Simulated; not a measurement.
**AlCl: settings compared**

The input file (plane waves):

```yaml
crystal:
  lattice:
    - [3.370282, 0.0, 0.0]
    - [0.0, 3.370282, 0.0]
    - [0.0, 0.0, 3.370282]
  atoms:
    - { symbol: Al, position: [0.0, 0.0, 0.0] }
    - { symbol: Cl, position: [0.5, 0.5, 0.5] }
  symmetry: { tolerance: 0.0003 }
kpoints:
  mp_grid: { grid: [5, 5, 5], shift: [0, 0, 0] }
magnetization:
  spin_polarized: false
scf:
  occupations: { method: gaussian, width: 0.1578 }
hamiltonian:
  pseudopotentials: { kind: paw }
  xc: r2scan
basis:
  ecutwfc: 500
output:
  forces: true
  stress: true
  eigenvalues: true
relax:
  max_steps: 40
  cell: {}
```

Launch command:

```bash
dft run input.yaml --threads 1 --pin off --max-ram 2560MiB --backend cpu --events-out ev --progress --plain --runs-dir out
```

Origin of the cell: a known structure type with other elements, at an estimated volume, so it need not be a known compound.

Output of this run (shortened):

```
Pseudopotentials: kind: paw
Pseudopotential: Al, paw, valence charge 3, recommended cutoff 500 eV (meta_gga), Al.paw
Pseudopotential: Cl, paw, valence charge 7, recommended cutoff 500 eV (meta_gga), Cl.paw
Functional definition: r2SCAN
  exchange = r2scan_x(k0 = k0, k1 = k1, a1 = a1)
  correlation = r2scan_c
Crystal: 2 atoms, lattice volume = 38.282 Å³
Basis set: ecut = 500 eV, 949 PW (Γ), exchange–correlation on 100×100×100 points (64 copies of the dense FFT grid, shifted against one another)
Bands: 9, of which v1, the nominal top of the filled ones, is band 5 counted from 1 (4 counted from 0)
Symmetry: 48 space group operations
Space group: Pm-3m (ITA 221), of the structure as read, at distance tolerance 1.0e-3 Å
[… 7 lines left out …]
Initial density: superposition of atomic densities (neutral atoms: chi_scale 0, normalization atom), corrected by the library's trained network
Functional: x = r2scan, c = r2scan; τ floored in thin density (d = 2e-4 eV/Å³)
SCF iter   1: F=—  HF=-1624.068561 eV  Δρ=7.50e-3  dr2=3.80e-2  dr2_τ=3.92e-3
SCF iter   2: F=—  HF=-1624.092341 eV  Δρ=3.33e-3  dr2=2.48e-3  dr2_τ=8.32e-4
SCF iter   3: F=—  HF=-1624.093583 eV  Δρ=1.50e-3  dr2=5.49e-4  dr2_τ=2.35e-5
SCF iter   4: F=—  HF=-1624.094126 eV  Δρ=1.67e-4  dr2=1.27e-5  dr2_τ=1.36e-6
SCF iter   5: F=—  HF=-1624.094131 eV  Δρ=2.90e-5  dr2=3.68e-7  dr2_τ=2.34e-8
SCF iter   6: F=-1624.094131 eV  HF=-1624.094131 eV  Δρ=1.80e-6  dr2=9.59e-10  dr2_τ=8.87e-11
relax step   1: F+E_penalty+E_count = -1624.094131 eV  Δ(F+E_penalty+E_count) = +0.000e0 eV  max|allowed force component| = 0.0 eV/Å  Δτ_max = 0.0000 Å  P = +10.715 GPa  Ω = 38.282 Å³  (6 SCF […]
relax step   2: F+E_penalty+E_count = -1624.337513 eV  Δ(F+E_penalty+E_count) = -2.434e-1 eV  max|allowed force component| = 0.0 eV/Å  Δτ_max = 0.0000 Å  P = +3.361 GPa  Ω = 44.159 Å³  energy […]
relax step   3: F+E_penalty+E_count = -1624.379682 eV  Δ(F+E_penalty+E_count) = -4.217e-2 eV  max|allowed force component| = 0.0 eV/Å  Δτ_max = 0.0000 Å  P = +0.867 GPa  Ω = 47.482 Å³  energy […]
relax step   4: F+E_penalty+E_count = -1624.383487 eV  Δ(F+E_penalty+E_count) = -3.805e-3 eV  max|allowed force component| = 0.0 eV/Å  Δτ_max = 0.0000 Å  P = +0.120 GPa  Ω = 48.757 Å³  energy […]
relax step   5: F+E_penalty+E_count = -1624.383561 eV  Δ(F+E_penalty+E_count) = -7.407e-5 eV  max|allowed force component| = 0.0 eV/Å  Δτ_max = 0.0000 Å  P = +0.006 GPa  Ω = 48.969 Å³  energy […]
relax step   6: F+E_penalty+E_count = -1624.384112 eV  Δ(F+E_penalty+E_count) = -5.512e-4 eV  max|allowed force component| = 0.0 eV/Å  Δτ_max = 0.0000 Å  P = +0.009 GPa  Ω = 48.969 Å³  stress off target by 9.22e-3 GPa […]
SCF 6 converged in 6 iterations: F = -1624.384112 eV  dr2 = 7.50e-12
basis re-selected at this cell: Δ(F+E_penalty+E_count) = -5.512e-4 eV, ΔP = +0.003 GPa vs the last step (what re-selecting the basis moved, of the pressure what is left beyond the Pulay corre […]
SCF converged after 6 iterations
Free energy (F): -1624.384112 eV
Harris-Foulkes:  -1624.384112 eV  (|F-HF|=5.00e-12)
Internal energy: -1624.384112 eV  (E = F + TS)
E sigma→0 (E₀):  -1624.384112 eV
Fermi energy:    4.379438 eV
--- Per-component energies (eV) ---
  E_band       = -20.030810
  E_kinetic    = 177.119822
  E_local      = -263.387108  (includes V_loc(G=0)·N_el)
  E_nonlocal   = 40.156459
  E_hartree    = 88.675953
  E_xc         = -137.557258
  E_vxc        = -161.072587  (∫ρ·V_xc dr)
  E_paw        = -1139.059099  (= ΣΔE_a)
  E_vpaw       = 1.762403  (= ΣTr[D̂ρ^β])
  E_aug_tail   = 0.000039  (compensation charges beyond the density's cutoff)
  E_vtau       = 8.038213  (kinetic-family band-sum trace: ∫τ·v_τ [+ j·A + Jᵃ·Aᵃ] dr)
  E_ewald      = -390.136405
  E_core_change = -0.196515  (= ΣΔE_core)
  E_smearing   = -0.000000  (= −TS)
  Σ components = -1624.384112   (vs F -1624.384112, Δ=0.00e0)
--- Forces (eV/Å), atoms counted from 1 ---
  atom   1  Al     0.000000     0.000000     0.000000
  atom   2  Cl     0.000000    -0.000000    -0.000000
  max |Σ_I F_I| component: 0.0 eV/Å
--- Stress (GPa, compression-positive) ---
        0.009218      -0.000000       0.000000
       -0.000000       0.009218       0.000000
        0.000000       0.000000       0.009218
  P = ⅓ Tr σ = 0.0092 GPa (0.092 kbar)
--- Relaxed structure (5 steps of the walk, 5 accepted, 1 SCFs on fresh bases) ---
  F+E_penalty+E_count = -1624.384112 eV   max|allowed force component| = 0.0 eV/Å   (the final SCF, on the basis selected at the relaxed cell)
  cell:  # Å, volume = 48.9688 Å³
    - [3.658530, 0.0, 0.0]
    - [0.0, 3.658530, 0.0]
    - [0.0, 0.0, 3.658530]
  atoms:
    - { symbol: Al, position: [0.0, 0.0, 0.0] }
    - { symbol: Cl, position: [0.500000, 0.500000, 0.500000] }
```

The same input was run again with these changes:

1. `scf.n_extra_bands` default → 32; `kpoints.mp_grid.grid` [5, 5, 5] → [3, 3, 3]
2. `scf.n_extra_bands` default → 8; `hamiltonian.pseudopotentials` { kind: paw } → { kind: paw, source: jth }
3. `accuracy` default → high; `kpoints.mp_grid.grid` [5, 5, 5] → [6, 6, 6]; `scf.algorithm` default → density_mixing
4. `magnetization` { spin_polarized: false } → default; `crystal.atoms[0].spin` default → 2.0; `scf.max_iter` default → 75; typed moments: Al1 2

```
 run            end  SCF iterations  volume (Å³/atom)  max force component (eV/Å)  moment (μB)  ΔE(σ→0) (meV/atom)
base      converged              36             24.48                       0.000            –                   0
   1      converged              37             24.24                       0.000            –               -6.04
   2      converged              45             24.54                       0.000            –                   –
   3      converged              36             24.60                       0.000            –                3.25
   4  input refused               0                 –                           –            –                   –
```

Energies are compared only where functional, datasets, charge and starting cell are the same.

Not properties of the system: run 1 (too coarse or loose: `kpoints.mp_grid.grid` = [3, 3, 3]).

Caveats of the base run: the relaxation held the start's symmetry, so the end may be a saddle point; wide smearing.

Run 2: the cutoff lies below the datasets' advice.

Time of the base run: 6.5 s on 1 thread of Arm Neoverse V2, with other jobs on the host, peak memory 0.35 GiB, from the program's own first density.
